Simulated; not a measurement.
All numbers below come from DFT PBE, scalar-relativistic, plane waves, PAW. All cells share a 420 eV cutoff and Γ-centred k meshes spaced at most about 0.3 Å⁻¹ (about 0.25 or finer for metals, 2π included). No spin polarisation in the final relaxations.

All energies are static (0 K, no zero-point motion).

Two forms of Mg3ZnTe were relaxed alike.

A.

```
CELL_PARAMETERS angstrom
5.05366 0.00000 0.00000
0.00000 5.05366 0.00000
0.00000 0.00000 5.05366
ATOMIC_POSITIONS crystal
Mg 0.50000 0.00000 0.00000
Mg 0.00000 0.50000 0.00000
Mg 0.00000 0.00000 0.50000
Zn 0.00000 0.00000 0.00000
Te 0.50000 0.50000 0.50000
```

B.

```
CELL_PARAMETERS angstrom
5.51992 0.00000 0.00000
0.00000 5.51992 0.00000
0.00000 0.00000 5.51992
ATOMIC_POSITIONS crystal
Mg 0.00000 0.50000 0.50000
Mg 0.50000 0.00000 0.50000
Mg 0.50000 0.50000 0.00000
Zn 0.00000 0.00000 0.00000
Te 0.50000 0.50000 0.50000
```

Problem. Which placement of the atoms is lower in energy, and by how much?

Solution. A is lower, by 0.41 eV/atom. The two share one framework of sites and differ in which element sits where. A has the antiperovskite type, space group Pm-3m (No. 221), 25.8 Å³/atom and no gap on its mesh; B has the antiperovskite type, space group Pm-3m (No. 221), 33.6 Å³/atom and no gap. Counting Mg or Zn atoms around Te (for each partner element, those within 1.25 times its shortest distance or 1.15 times the sum of covalent radii, where it is the nearest in units of that sum or under 1.3; the shortest distance is added where it exceeds 1.18 times the sum of covalent radii), A has Te 12 from 3.6 Å and B has Te 6. The denser one is the lower, and pressure would at first widen the difference. In A, around Mg lie 2 Zn at 2.53 Å, 4 Te at 3.57 Å and 8 Mg at 3.57 Å; around Zn lie 6 Mg at 2.53 Å; around Te lie 12 Mg at 3.57 Å. In B, around Mg lie 2 Te at 2.76 Å, 4 Zn at 3.90 Å and 8 Mg at 3.90 Å; around Zn lie 12 Mg at 3.90 Å (long against covalent radii, as for large ions); Te is surrounded by 6 Mg at 2.76 Å. Both come from invented guesses.

Spin–orbit coupling, which can matter for Te, is left out. Cells relaxed within their symmetry can be saddle points.

Cost: of two of the runs behind this (PBE cell relaxation; inputs of 5 atoms), the shorter took 29 s of wall time and the longer 42 s, on one thread of Arm Neoverse V2. Launch command: `dft run input.yaml --threads 1 --pin off --max-ram 2560MiB --backend cpu --events-out ev --progress --plain --runs-dir out`. The hosts were shared, so the times are rough. The program was a development build.
